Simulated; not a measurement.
Theory: DFT PBE, scalar-relativistic, plane waves, PAW. All cells share a 420 eV cutoff and Γ-centred k meshes spaced at most about 0.3 Å⁻¹ (about 0.25 or finer for metals, 2π included). Cells run with spin keep no moment; the others have no spin polarisation.

Each guess is relaxed in cell and atoms at zero pressure, on a coarse mesh first where it starts far from rest and then on a converged one. The steps can't lower the symmetry of the start, but it can rise. Energies are static (0 K, no zero-point motion).

Two unrelaxed guesses for Ta3TiN4:

A. (collinear spin from parallel moments)

```cif
data_structure
_symmetry_space_group_name_H-M 'Pm-3m'
_symmetry_Int_Tables_number 221
_cell_length_a 4.7278
_cell_length_b 4.7278
_cell_length_c 4.7278
_cell_angle_alpha 90.000
_cell_angle_beta 90.000
_cell_angle_gamma 90.000
_cell_volume 105.68
loop_
_atom_site_label
_atom_site_type_symbol
_atom_site_symmetry_multiplicity
_atom_site_Wyckoff_symbol
_atom_site_fract_x
_atom_site_fract_y
_atom_site_fract_z
_atom_site_occupancy
Ti1 Ti 1 a 0.00000 0.00000 0.00000 1
Ta1 Ta 3 c 0.00000 0.50000 0.50000 1
N1 N 3 d 0.50000 0.00000 0.00000 1
N2 N 1 b 0.50000 0.50000 0.50000 1
```

B. (collinear spin from parallel moments)

```cif
data_structure
_symmetry_space_group_name_H-M 'P-3m1'
_symmetry_Int_Tables_number 164
_cell_length_a 3.3565
_cell_length_b 3.3565
_cell_length_c 10.8315
_cell_angle_alpha 90.000
_cell_angle_beta 90.000
_cell_angle_gamma 120.000
_cell_volume 105.68
loop_
_atom_site_label
_atom_site_type_symbol
_atom_site_symmetry_multiplicity
_atom_site_Wyckoff_symbol
_atom_site_fract_x
_atom_site_fract_y
_atom_site_fract_z
_atom_site_occupancy
Ti1 Ti 1 b 0.00000 0.00000 0.50000 1
Ta1 Ta 1 a 0.00000 0.00000 0.00000 1
Ta2 Ta 2 c 0.00000 0.00000 0.25000 1
N1 N 2 d 0.33333 0.66667 0.12500 1
N2 N 2 d 0.33333 0.66667 0.62500 1
```

**Question.** Which guess leads to the lower structure, and by how much?

**Answer.** A ends lower, by 36 meV/atom. A: Pm-3m at 13.2 Å³/atom → Pm-3m at 10.5 Å³/atom; B: P-3m1 at 13.2 Å³/atom → P-3m1 at 10.7 Å³/atom. Counting N atoms around Ta and Ti (those within 1.25 times the shortest such distance or 1.15 times the sum of covalent radii, 1.27 where that leaves under three), the end of A and the end of B both have Ta 6, Ti 6. End of A. Conventional cell: a = 4.380 Å. Ti is surrounded by 6 N at 2.19 Å and 12 Ta at 3.10 Å; Ta is surrounded by 6 N at 2.19 Å, 4 Ti at 3.10 Å and 8 Ta at 3.10 Å; around N on a site of symmetry 4/mmm lie 2 Ti at 2.19 Å and 4 Ta at 2.19 Å; 1 more site not described. End of B. Conventional cell: a = 2.924 Å, c = 11.526 Å. Around Ti lie 6 N at 2.17 Å, 2 Ta at 2.81 Å and 6 Ti at 2.92 Å; around Ta on a site of symmetry -3m lie 6 N at 2.23 Å and 8 Ta at 2.92–2.96 Å; around N on its first site lie 6 Ta at 2.23–2.25 Å; 2 more sites not described.

Ends held by symmetry can be saddle points. Neither end is the lowest form computed: that has Ti and Ta ordered on tungsten carbide sites, space group P-6m2 (No. 187) and lies 122 meV/atom below the better end. These runs have no spin–orbit coupling, which can matter for Ta. Some types were kept out of the candidates beforehand, so the set may lack a known form.
